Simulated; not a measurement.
Method: DFT PBE, scalar-relativistic, plane waves, PAW. The screen uses 420 eV, coarse Γ-centred meshes (up to 0.6 Å⁻¹ on the start cell), Gaussian smearing of 0.2 eV, tolerances of 0.08 eV/Å and 0.8 GPa and 16 steps at most, with the symmetry of each start kept. No spin polarisation. Energies are free energies per atom, good to about 0.1 eV/atom between metallic cells, end volumes are rough, and groups of ends are read at 0.1 Å.

Two unrelaxed guesses for Ca2Zr2Sn3Te2:

A.

```
CELL_PARAMETERS angstrom
3.64672 2.10543 6.09573
-3.64672 2.10543 6.09573
0.00000 -4.21087 6.09573
ATOMIC_POSITIONS crystal
Ca 0.50000 0.50000 0.50000
Ca 0.00000 0.00000 0.00000
Zr 0.19149 0.19149 0.19149
Zr 0.80851 0.80851 0.80851
Sn 0.00000 0.00000 0.50000
Sn 0.50000 0.00000 0.00000
Sn 0.00000 0.50000 0.00000
Te 0.64143 0.64143 0.64143
Te 0.35857 0.35857 0.35857
```

B.

```
CELL_PARAMETERS angstrom
3.45603 -4.01818 0.00000
3.45603 4.01818 0.00000
0.00000 0.00000 10.12999
ATOMIC_POSITIONS crystal
Ca 0.79709 0.20291 0.00000
Ca 0.20291 0.79709 0.00000
Zr 0.00000 0.50000 0.50000
Zr 0.50000 0.00000 0.50000
Sn 0.50000 0.50000 0.27390
Sn 0.50000 0.50000 0.72610
Sn 0.00000 0.00000 0.50000
Te 0.50000 0.50000 0.50000
Te 0.50000 0.50000 0.00000
```

Question: Does the order of the two change on relaxation?

Answer: As given, B is lower by 0.93 eV/atom. Relaxed, A is lower by 0.68 eV/atom, so the order turns round. A goes from R-3m at 31.2 Å³/atom to R-3m at 30.5 Å³/atom and gains 2.55 eV/atom. B goes from Cmmm at 31.3 Å³/atom to Cmmm at 41.4 Å³/atom and gains 0.95 eV/atom. The closest pair in A goes from Zr–Sn at 2.15 Å to Zr–Te at 2.83 Å. The closest pair in B goes from Sn–Te at 2.29 Å to Zr–Sn and Zr–Te at 2.89 Å. At the end: counting Ca, Sn or Zr atoms around Te (for each partner element, those within 1.25 times its shortest distance or 1.15 times the sum of covalent radii, where it is the nearest in units of that sum or under 1.3; a plus sign parts groups by distance over the sum of covalent radii; a slash parts the counts of unlike sites), A has Te 2+3 and B has Te 2+6/4+4.

These runs have no spin–orbit coupling, which can matter for Te.

Of two of the runs behind this (PBE cell relaxation; inputs of 9 atoms), the shorter took 3 min of wall time and the longer 3.4 min, on one thread of Arm Neoverse V1. Launch command: `dft run input.yaml --threads 1 --pin off --max-ram 2560MiB --backend cpu --events-out ev --progress --plain --runs-dir out`. The hosts were shared, so the times are rough. The program was a development build.
